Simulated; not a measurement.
The calculation used an electronic-structure code, DFT PBE, scalar-relativistic, plane waves, PAW. Settings: cutoff 420 eV, Γ-centred meshes spaced at most about 0.3 Å⁻¹, and about 0.25 Å⁻¹ or finer for metals (2π included), Gaussian smearing. No spin polarisation.

Each guess is relaxed in cell and atoms at zero pressure, on a coarse mesh first where it starts far from rest and then on a converged one. The steps can't lower the symmetry of the start, but it can rise. Energies are static (0 K, no zero-point motion).

Two unrelaxed guesses for Nb2GaP3:

A.

```
CELL_PARAMETERS angstrom
4.07727 0.00000 0.00000
0.00000 4.07727 0.00000
0.00000 0.00000 7.25134
ATOMIC_POSITIONS crystal
Nb 0.00000 0.50000 0.00000
Nb 0.50000 0.00000 0.00000
Ga 0.50000 0.50000 0.00000
P 0.00000 0.00000 0.66044
P 0.00000 0.00000 0.33956
P 0.00000 0.00000 0.00000
```

B.

```
CELL_PARAMETERS angstrom
4.16357 0.00000 0.00000
-2.08178 3.60575 0.00000
0.00000 0.00000 8.17853
ATOMIC_POSITIONS crystal
Nb 0.33333 0.66667 0.24782
Nb 0.33333 0.66667 0.75218
Ga 0.66667 0.33333 0.00000
P 0.66667 0.33333 0.50000
P 0.00000 0.00000 0.00000
P 0.00000 0.00000 0.50000
```

Question: Do they relax into the same structure? If not, which is lower?

Answer: No. B ends lower, by 0.60 eV/atom. A: P4/mmm at 20.1 Å³/atom → P4/mmm at 27.5 Å³/atom; B: P-6m2 at 20.5 Å³/atom → P-6m2 at 16.0 Å³/atom. Counting P atoms around Ga and Nb (those within 1.25 times the shortest such distance or 1.15 times the sum of covalent radii; a plus sign parts nearer from farther groups; the shortest distance is added where it is long for a bond), the end of A has Nb 2, Ga 4+8 from 3.5 Å and the end of B has Nb 6+3, Ga 3. The end of A holds P–P chains (shortest 2.23 Å); the end of B holds P–P nets (shortest 2.41 Å). End of A. Conventional cell: a = 4.941 Å, c = 6.748 Å. Nb is surrounded by 2 Ga at 2.47 Å and 2 P at 2.47 Å; Ga is surrounded by 4 Nb at 2.47 Å; around P on a site of symmetry 4mm lie 2 P at 2.23–2.26 Å; 1 more site not described. End of B. Conventional cell: a = 4.178 Å, c = 6.340 Å. Around Nb lie 1 Nb at 2.70 Å, 6 P at 2.76 Å, 3 P at 3.02 Å and 3 Ga at 3.02 Å; around Ga lie 3 P at 2.41 Å, 6 Nb at 3.02 Å and 2 P at 3.17 Å; P on its first site has 3 P at 2.41 Å, 6 Nb at 2.76 Å and 2 Ga at 3.17 Å; 2 more sites not described.

Ends held by symmetry can be saddle points. Neither end is the lowest form computed: that has Nb and Ga ordered on rock salt sites, space group P-3m1 (No. 164) and lies 0.60 eV/atom below the better end. Even the lowest of the cells shown lies +0.10 eV/atom against the elements. Some structure types and database cells were kept out of the candidates from the start, so a known form may be missing.
